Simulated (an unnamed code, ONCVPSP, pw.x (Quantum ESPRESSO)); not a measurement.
## protactinium (Pa): does the ONCV potential hold in the solid?

| Quantity | Value |
| --- | --- |
| Element | Pa (Z = 91) |
| Generator | ONCVPSP 4.0.1.1 (patched build) |
| Type | optimised norm-conserving Vanderbilt (ONCV) |
| Functional | PBE |
| Relativity | scalar-relativistic |
| Frozen core | [Xe] 4f14 5d10 |
| Valence charge | 13 |
| Reference configuration | 5f2 6s2 6p6 6d1 7s1.5 7p0.5 |
| Partial waves | 6s+7s: rc 2.85 bohr, ncon 5, nbas 9, qcut 3.6 1/bohr, 2 projectors; 6p+7p: rc 3.00 bohr, ncon 4, nbas 9, qcut 4.2 1/bohr, 2 projectors; 6d: rc 4.00 bohr, ncon 5, nbas 9, qcut 3.5 1/bohr, 2 projectors, debl 3.6 Ha; 5f: rc 2.05 bohr, ncon 4, nbas 8, qcut 9.3 1/bohr, 1 projector |
| Local potential | polynomial inside 1.65 bohr (lpopt 5, dvloc0 0 Ha) |
| Core correction | none |

Atomic tests: cutoffs needed: 31 Ha and 35 Ha (the cutoffs (Ha) at which the residual kinetic energy of the hardest occupied pseudo-wave falls to 1 and 0.1 mHa per electron); ghost test: no bound ghost flagged; GHOST(+) flagged for s at 7.4 eV, d at 164.4 eV; largest excitation error: -12 meV (all-electron minus pseudo) for 5f2 6s2 6p6 6d1 7s0 7p0, out of 4 test configurations.

Crystal test: bcc Pa in pw.x 7.5, no spin, 13³ k-points, Fermi–Dirac smearing 0.01 Ry, cutoffs 80/320 Ry. The reference is all-electron LAPW (unnamed code) with the same functional, mesh and smearing; V0 and B0 come from Birch–Murnaghan fits to the pressures at five volumes. Errors are pseudo minus all-electron; Δ is the rms difference of the E(V) curves that follow from these fits, minima aligned, over ±6 % about the mean V0. Mesh and smearing are coarse, so the numbers serve the comparison and aren't converged zero-temperature values; the lattice is a test structure that the element need not adopt.

All-electron: a0 = 3.683 Å (V0 = 24.98 Å³/atom), B0 = 88.9 GPa.

Q: How far does the potential miss the all-electron equation of state?

A: mean pressure error (GPa): +1.69; a0 (Å): 3.706; a0 error (%): +0.62; B0 error (%): +1.1; Δ (meV/atom): 9.3. The largest radius (4.00 bohr) exceeds half the bond length (3.02 bohr), so the spheres overlap, which is one possible source of error among others. This is a poor potential for the solid. The generator flags a localised state at positive energy (s at 7 eV).

```tsv
V (Å³/atom)	P all-electron (GPa)	P pseudo (GPa)
23.947	4.08	6.15
24.577	1.51	3.37
25.207	-0.78	0.89
25.837	-2.81	-1.30
26.467	-4.60	-3.26
```

Q: At the middle volume, how do free energy and pressure move when the wave cutoff is lowered (ecutrho kept at four times it)?

A:

```json
{"cutoff (Ry)": "36", "shift of F (meV/atom)": "+2122.4", "shift of P (GPa)": "-17.13"}
{"cutoff (Ry)": "48", "shift of F (meV/atom)": "+452.9", "shift of P (GPa)": "-15.05"}
{"cutoff (Ry)": "64", "shift of F (meV/atom)": "+14.3", "shift of P (GPa)": "-1.01"}
```

The run at the middle volume (84 k-points, 13 iterations) took about 86 s on one core of a shared host (Neoverse-N1, 64 threads, 124 GiB, load 60).
